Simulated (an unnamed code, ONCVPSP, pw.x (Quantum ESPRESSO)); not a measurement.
B (Z = 5): does the ONCV potential hold in the solid?

| Property | Result |
| --- | --- |
| Element | B (Z = 5) |
| Generator | ONCVPSP 4.0.1.1 (patched build) |
| Type | optimised norm-conserving Vanderbilt (ONCV) |
| Functional | PBEsol |
| Relativity | scalar-relativistic |
| Frozen core | [He] |
| Valence charge | 3 |
| Reference configuration | 2s1.5 2p1.5 |
| Partial waves | 2s: rc 1.35 bohr, ncon 3, nbas 6, qcut 5.5 1/bohr, 2 projectors, debl 0.6 Ha; 2p: rc 2.40 bohr, ncon 3, nbas 7, qcut 7 1/bohr, 2 projectors, debl 2.5 Ha |
| Local potential | polynomial inside 1.00 bohr (lpopt 1, dvloc0 0 Ha) |
| Core correction | none |

Atomic tests: cutoffs needed: 11 Ha and 15 Ha (the cutoffs (Ha) at which the residual kinetic energy of the hardest occupied pseudo-wave falls to 1 and 0.1 mHa per electron); ghost test: no bound ghost flagged; no localised positive-energy state flagged; largest excitation error: +142 meV (all-electron minus pseudo) for 2s1 2p0, out of 4 test configurations.

Crystal test: fcc B in pw.x 7.5, no spin, 18³ k-points, Fermi–Dirac smearing 0.01 Ry, cutoffs 40/160 Ry. The reference is all-electron LAPW (unnamed code) with the same functional, mesh and smearing; V0 and B0 come from Birch–Murnaghan fits to the pressures at five volumes. Errors are pseudo minus all-electron; Δ is the rms difference of the E(V) curves that follow from these fits, minima aligned, over ±6 % about the mean V0. Mesh and smearing are coarse, so the numbers serve the comparison and aren't converged zero-temperature values; the lattice is a test structure that the element need not adopt.

```json
{"V (Å³/atom)": "5.544", "P all-electron (GPa)": "15.12", "P pseudo (GPa)": "10.54"}
{"V (Å³/atom)": "5.690", "P all-electron (GPa)": "6.84", "P pseudo (GPa)": "2.78"}
{"V (Å³/atom)": "5.836", "P all-electron (GPa)": "-0.51", "P pseudo (GPa)": "-4.11"}
{"V (Å³/atom)": "5.982", "P all-electron (GPa)": "-7.04", "P pseudo (GPa)": "-10.22"}
{"V (Å³/atom)": "6.128", "P all-electron (GPa)": "-12.83", "P pseudo (GPa)": "-15.66"}
```

All-electron: a0 = 2.856 Å (V0 = 5.83 Å³/atom), B0 = 278.7 GPa.

Pseudopotential: mean pressure error (GPa): -3.65; a0 (Å): 2.843; a0 error (%): -0.45; B0 error (%): -1.4; Δ (meV/atom): 4.8. The largest radius (2.40 bohr) exceeds half the bond length (1.91 bohr), so the spheres overlap, which is one possible source of error among others.

Task: At the middle volume, how do free energy and pressure move when the wave cutoff is lowered (ecutrho kept at four times it)?

Result:

```json
{"cutoff (Ry)": "18", "shift of F (meV/atom)": "+246.9", "shift of P (GPa)": "-21.46"}
{"cutoff (Ry)": "24", "shift of F (meV/atom)": "+42.8", "shift of P (GPa)": "-5.71"}
{"cutoff (Ry)": "32", "shift of F (meV/atom)": "+1.2", "shift of P (GPa)": "-0.34"}
```

The run at the middle volume (195 k-points, 5 iterations) took about 2.4 s on one core of a shared host (Intel(R) Xeon(R) Platinum 8259CL CPU @ 2.50GHz, 96 threads, 755 GiB, load 25).
